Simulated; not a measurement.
# MoF2: competing structures

The calculation used DFT PBE, scalar-relativistic, plane waves, PAW. All cells share a 420 eV cutoff and Γ-centred k meshes spaced at most about 0.3 Å⁻¹ (about 0.25 or finer for metals, 2π included). Spin is collinear.

Formation energies are uncorrected and refer to the elements' standard structures at the same level (F₂ as a molecule).

All energies are static (0 K, no zero-point motion). The comparison covers the computed candidates alone. No dispersion correction is applied, so the spacing and binding between layers, chains or molecules are poorly described (R3m, P4/nmm), and this can change margins and order among such cells. Another magnetic order may lie lower.

Invented guesses were relaxed alike, and ends that match in structure, energy and magnetic state were merged. ΔE counts from the first row. Coordination counts F atoms around Mo (those within 1.25 times the shortest such distance or 1.15 times the sum of covalent radii; a plus sign parts nearer from farther groups). The ends were matched against large subsets of the Crystallography Open Database and the Materials Project, so a missing match doesn't prove that a structure is unreported.

```csv
#,reached from,type and space group,atoms,Å³/atom,coordination,ΔE (meV/atom),gap on mesh (eV),moments,in databases
1,ordered vacancies on the anion sites of rhenium trioxide,P4/mmm (No. 123),3,14.1,Mo 4,0,0.00,"parallel, 0.3 μB",no match
2,3R molybdenite type (R3m),"3R molybdenite, R3m (No. 160)",3,13.9,Mo 6,306,0.00,"parallel, 0.4 μB",no match
3,Cu2Sb type (P4/nmm),P4/nmm (No. 129),6,14.1,Mo 1+4,677,0.00,"parallel, 2.1 μB",no match
```

The lowest: Space group P4/mmm (No. 123), tetragonal, a = 4.094 Å, c = 2.531 Å. Mo has 4 F at 2.05 Å and 2 Mo at 2.53 Å; F has 2 Mo at 2.05 Å. Its energy over the elements is −1.62 eV/atom. A negative formation energy is needed for stability but isn't enough: competing phases decide. An observed structure of this formula, if there is one, may be missing.

```
Mo F
1.0
     4.09356    0.00000    0.00000
     0.00000    4.09356    0.00000
     0.00000    0.00000    2.53119
Mo F
1 2
Direct
  0.00000 0.00000 0.00000
  0.50000 0.00000 0.00000
  0.00000 0.50000 0.00000
```

The second: Space group R3m (No. 160), trigonal, a = 2.751 Å, c = 19.146 Å. Mo has 6 F at 2.24 Å and 6 Mo at 2.75 Å; F on its first site is surrounded by 3 Mo at 2.24 Å; F on its second site is surrounded by 3 Mo at 2.24 Å. Counting F atoms around Mo, the first has Mo 4 and the second has Mo 6. Cells relaxed within their symmetry can be saddle points. Some structure types and database cells were kept out of the candidates from the start, so a known form may be missing.

The lowest candidate combines square-planar Mo–F coordination with straight Mo chains. Its Mo–Mo distance of 2.53 Å is shorter than in molybdenum metal, which points to direct metal–metal bonding. Divalent Mo is d⁴, and its extended 4d orbitals overlap well along the chain. This probably offsets the low fluorine coordination and helps to explain why the six-coordinate layered cell, with longer Mo–F and Mo–Mo contacts, lies 306 meV/atom higher. The small moments in these two cells suggest d electrons delocalised in bands or paired in bonds rather than a high-spin ionic d⁴ configuration.

The heavier dihalides of molybdenum are built from octahedral Mo₆ clusters, and Mo(II) also readily forms quadruply bonded pairs. With one Mo per primitive cell, neither of the two lowest structures can develop such clustering or pairing. The uniform chain may therefore be unstable towards dimerisation, which could lower the energy and open a gap. The ranking thus supports a preference for close Mo–Mo contact among these cells, but not metallic behaviour as an intrinsic property of MoF₂.
